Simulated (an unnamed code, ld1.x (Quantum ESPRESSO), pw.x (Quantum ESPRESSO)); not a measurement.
Si: does the RRKJ potential hold in the solid?

```json
{
  "Element": "Si (Z = 14)",
  "Generator": "ld1.x (Quantum ESPRESSO) 7.5",
  "Type": "norm-conserving RRKJ (Kleinman–Bylander form)",
  "Functional": "PBE",
  "Relativity": "scalar-relativistic",
  "Frozen core": "[Ne]",
  "Valence charge": "4",
  "Reference configuration": "3s2 3p1 (charge +1)",
  "Partial waves": "3s (bound): rc 1.55 bohr; 3p (bound): rc 2.20 bohr",
  "Local potential": "all-electron potential smoothed inside 1.45 bohr (lloc = -2)",
  "Core correction": "Bessel-smoothed model core inside 1.05 bohr",
  "rho0": "0.02"
}
```

Atomic tests: cutoffs needed: 35 Ry and 55 Ry (the cutoffs (Ry, on a coarse ladder) from which the occupation-weighted sum of valence levels, in a spherical-Bessel basis at the reference potential, stays within 10 and 1 mRy of its value at 400 Ry); ghost test: no extra level below or beside the all-electron valence levels (s, p, d, f tested) (spherical-Bessel basis up to 400 Ry, 20 bohr box); largest excitation error: +59 meV (all-electron minus pseudo) for 3s1 3p0, out of 7 test configurations.

Crystal test: bcc Si in pw.x 7.5, no spin, 15³ k-points, Fermi–Dirac smearing 0.01 Ry, cutoffs 70/280 Ry. The reference is all-electron LAPW (unnamed code) with the same functional, mesh and smearing; V0 and B0 come from Birch–Murnaghan fits to the pressures at five volumes. Errors are pseudo minus all-electron; Δ is the rms difference of the E(V) curves that follow from these fits, minima aligned, over ±6 % about the mean V0. Mesh and smearing are coarse, so the numbers serve the comparison and aren't converged zero-temperature values; the lattice is a test structure that the element need not adopt.

```json
{"V (Å³/atom)": "13.863", "P all-electron (GPa)": "5.77", "P pseudo (GPa)": "11.40"}
{"V (Å³/atom)": "14.228", "P all-electron (GPa)": "2.88", "P pseudo (GPa)": "8.03"}
{"V (Å³/atom)": "14.593", "P all-electron (GPa)": "0.35", "P pseudo (GPa)": "5.08"}
{"V (Å³/atom)": "14.958", "P all-electron (GPa)": "-1.86", "P pseudo (GPa)": "2.48"}
{"V (Å³/atom)": "15.323", "P all-electron (GPa)": "-3.80", "P pseudo (GPa)": "0.21"}
```

All-electron: a0 = 3.083 Å (V0 = 14.65 Å³/atom), B0 = 93.0 GPa.

Pseudopotential: mean pressure error (GPa): +4.77. The pressure does not cross zero within the volumes sampled, so no fit is given. This is a poor potential for the solid.

Task: At the middle volume, how do free energy and pressure move when the wave cutoff is lowered (ecutrho kept at four times it)?

Result:

| cutoff (Ry) | shift of F (meV/atom) | shift of P (GPa) |
| --- | --- | --- |
| 32 | +109.2 | -2.47 |
| 42 | +38.6 | -1.47 |
| 56 | +5.9 | -0.31 |

The run at the middle volume (120 k-points, 6 iterations) took about 11 s on one core of a shared host (Neoverse-V1, 32 threads, 247 GiB, load 24).
